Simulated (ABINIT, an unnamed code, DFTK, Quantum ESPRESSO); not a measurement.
## AgAu: programs and potentials compared

```xyz
2
Lattice="3.0574 0.0000 0.0000 0.0000 3.0574 0.0000 0.0000 0.0000 4.2953" Properties=species:S:1:pos:R:3 pbc="T T T"
Ag    0.0000    0.0000    0.0000
Au    1.5287    1.5287    2.1476
```

Alike in all runs: task single point; functional PBE; k mesh 9 × 9 × 6; occupations fermi-dirac, width 0.05 eV; no spin polarisation; no spin-orbit coupling. Pressure is positive in compression and, in plane waves, holds the error of the finite cutoff, which the unnamed code's Pulay term estimates and takes out.

```
                      program and potentials  plane-wave cutoff (eV)                                                                      notes  pressure (GPa)
      unnamed, unnamed-code PAW (earlier soft set)                     420  19 valence electrons an atom on average; Pulay term of +0.06 GPa included           -9.47
   Quantum ESPRESSO, SSSP 1.3 efficiency PBE                     816                                    19 valence electrons an atom on average           -9.80
                    ABINIT, JTH PAW PBE v2.0                     544                                    11 valence electrons an atom on average           -9.46
DFTK, PseudoDojo SR PBE 0.4.1 standard (PBE)                    1116                                    19 valence electrons an atom on average           -9.69
```

The pressure spans -9.80 (Quantum ESPRESSO, SSSP 1.3 efficiency PBE) to -9.46 GPa (ABINIT, JTH PAW PBE v2.0).

The functional is the same throughout but for its coding, so the spread measures potentials, basis and numerics; runs on potential files found faulty are left out.

Wall times with 2 atoms in the input: PBE single point in the unnamed code, 2.6 s, on one thread. The hosts were shared, and the unnamed code was a development build. Quantum ESPRESSO was version 7.5.
